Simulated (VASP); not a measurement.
Wanted: the native input for a VASP 6.6.1 run.

```
Task                               : single point
Functional                         : HSE06
Potentials or basis                : VASP PAW PBE potentials, release 64 (Sr_sv, Te)
Cutoff                             : 520 eV
k mesh                             : 4 × 4 × 4
Occupations                        : gaussian, width 0.01 eV
Spin                               : no spin polarisation
Dipole correction                  : no
Exchange at q = 0                  : truncated
Grid for exact exchange (PRECFOCK) : Normal
Screening parameter                : 0.2079 1/A
Further INCAR settings             : ALGO = Normal; EDIFF = 1e-06; NBANDS = 15
```

The system is SrTe.

```xyz
2
Lattice="-0.2289 3.6345 3.6345 3.6345 -0.2289 3.6345 3.6345 3.6345 -0.2289" Properties=species:S:1:pos:R:3 pbc="T T T"
Sr   -0.0525   -0.0525   -0.0525
Te    1.8125    1.8125    1.8125
```

The cell was built by a generator and needn't be a form met in nature.

The cell isn't the ideal one: epitaxial_111 strain +3.7%.

One way to write it, as run:

POSCAR

```
SrTe
1.0
   -0.2288819616      3.6345135831      3.6345135831
    3.6345135831     -0.2288819616      3.6345135831
    3.6345135831      3.6345135831     -0.2288819616
Sr Te
1 1
Direct
   -0.0074566647     -0.0074566647     -0.0074566647
    0.2574566647      0.2574566647      0.2574566647
```

INCAR.step1

```
SYSTEM = SrTe
PREC = Accurate ; ENCUT = 520
EDIFF = 1E-5 ; ISMEAR = 0
SIGMA = 0.01 ; LREAL = .FALSE.
LASPH = .TRUE. ; NELM = 100
ALGO = Normal ; ISIF = 2
LWAVE = .TRUE. ; LCHARG = .FALSE.
NBANDS = 15 ; GGA = PE
```

INCAR.step2

```
SYSTEM = SrTe
PREC = Accurate ; ENCUT = 520
EDIFF = 1E-6 ; ISMEAR = 0
SIGMA = 0.01 ; LREAL = .FALSE.
LASPH = .TRUE. ; NELM = 100
ALGO = Normal ; ISIF = 2
LWAVE = .FALSE. ; LCHARG = .FALSE.
GGA = PE ; LHFCALC = .TRUE.
HFSCREEN = 0.2079 ; PRECFOCK = Normal
NBANDS = 15 ; ISTART = 1
```

KPOINTS

```
regular mesh
0
G
  4 4 4
  0 0 0
```

Potentials or basis: VASP PAW PBE potentials, release 64 (Sr_sv, Te).

The run is started by

```bash
$ cat potpaw_PBE.64/Sr_sv/POTCAR potpaw_PBE.64/Te/POTCAR > POTCAR
$ cp INCAR.step1 INCAR
$ mpirun -np 1 vasp_std > vasp.out
$ cp INCAR.step2 INCAR
$ mpirun -np 1 vasp_std > vasp.out
```

It gave:

```
Pressure               : -0.6 GPa
Largest force          : 0.013 eV/Å
Band gap on the k mesh : 3.31 eV, direct
```

Caveat: the PAW data sets were made with another functional, which shifts forces and pressure a little; spin-orbit coupling is left out, which moves the levels of the heavy elements.

Wall time 8.3 min on 1 thread of Intel(R) Xeon(R) 6975P-C (Granite Rapids) (shared host), peak memory 0.36 GiB.
